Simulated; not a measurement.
Computed with DFT PBE, scalar-relativistic, plane waves, PAW. Cutoff 420 eV, Γ-centred meshes of about 0.25 Å⁻¹ or finer for metals and 0.3 Å⁻¹ for insulators (2π included), Gaussian smearing. No spin polarisation.

These are static total energies at zero pressure.

Two forms of Lu₂ZrO₄ were relaxed alike.

A.

```yaml
crystal:
  lattice:
    - [5.84424, 0.00000, 0.00000]
    - [0.00000, 9.78420, 0.00000]
    - [0.00000, 0.00000, 3.30106]
  atoms:
    - { symbol: Lu, position: [0.48661, 0.82188, 0.50000] }
    - { symbol: Lu, position: [0.51340, 0.17812, 0.50000] }
    - { symbol: Lu, position: [0.01340, 0.32188, 0.50000] }
    - { symbol: Lu, position: [0.98660, 0.67812, 0.50000] }
    - { symbol: Zr, position: [0.50000, 0.50000, 0.00000] }
    - { symbol: Zr, position: [0.00000, 0.00000, 0.00000] }
    - { symbol: O, position: [0.69111, 0.69402, 0.00000] }
    - { symbol: O, position: [0.30889, 0.30598, 0.00000] }
    - { symbol: O, position: [0.34532, 0.60060, 0.50000] }
    - { symbol: O, position: [0.65468, 0.39940, 0.50000] }
    - { symbol: O, position: [0.19111, 0.80598, 0.00000] }
    - { symbol: O, position: [0.80889, 0.19402, 0.00000] }
    - { symbol: O, position: [0.84532, 0.89940, 0.50000] }
    - { symbol: O, position: [0.15468, 0.10060, 0.50000] }
```

B.

```yaml
crystal:
  lattice:
    - [-2.26019, 2.26019, 4.59426]
    - [2.26019, -2.26019, 4.59426]
    - [2.26019, 2.26019, -4.59426]
  atoms:
    - { symbol: Lu, position: [0.25000, 0.75000, 0.50000] }
    - { symbol: Lu, position: [0.75000, 0.25000, 0.50000] }
    - { symbol: Zr, position: [0.00000, 0.00000, 0.00000] }
    - { symbol: O, position: [0.75456, 0.75456, 0.00000] }
    - { symbol: O, position: [0.24544, 0.24544, 0.00000] }
    - { symbol: O, position: [0.00000, 0.50000, 0.50000] }
    - { symbol: O, position: [0.50000, 0.00000, 0.50000] }
```

Problem. Which is lower in energy, and by how much?

Solution. A is lower, by 71 meV/atom. A has space group Pbam (No. 55), 13.5 Å³/atom and no gap on its mesh; B has space group I4/mmm (No. 139), 13.4 Å³/atom and no gap. In A, Lu has 6 O at 2.23–2.39 Å, 5 Lu at 3.24–3.49 Å, 1 O at 3.35 Å, 6 Zr at 3.56–3.84 Å, 1 O at 3.82 Å and 4 O at 3.98–4.03 Å; Zr has 6 O at 2.12–2.20 Å, 2 Zr at 3.30 Å, 2 O at 3.50 Å and 12 Lu at 3.56–3.84 Å; O on its first site has 1 Zr at 2.20 Å, 4 Lu at 2.39 Å and 4 O at 2.75–2.76 Å; 1 more site not described. In B, Lu has 6 O at 2.26–2.30 Å, 4 Lu at 3.20 Å and 4 Zr at 3.22 Å; Zr is surrounded by 6 O at 2.26 Å and 8 Lu at 3.22 Å; around O on a site of symmetry 4mm lie 1 Zr at 2.26 Å and 4 Lu at 2.26 Å; 1 more site not described. Both come from trial cells of a structure search, whose lowest cell (P-3m1, 14.6 Å³/atom) lies 56 meV/atom below the lower of the two.

Trial moments fell under 0.15 μB along the way in Pbam and I4/mmm; another start might hold them. Cells relaxed within their symmetry can be saddle points. Some candidate types were left out of the draw beforehand, so a known form may be missing.

Wall time of the runs with 7 to 14 atoms in the input, where recorded: PBE single point (2 runs), 40 s to 2.2 min each; PBE cell relaxation (3 runs), 2 to 14 min each. They ran on one thread of Arm Neoverse V2. Launch command: `dft run input.yaml --threads 1 --pin off --max-ram 2560MiB --backend cpu --events-out ev --progress --plain --runs-dir out`. This isn't a like-for-like benchmark. The hosts were shared with other jobs. The program was a development build.
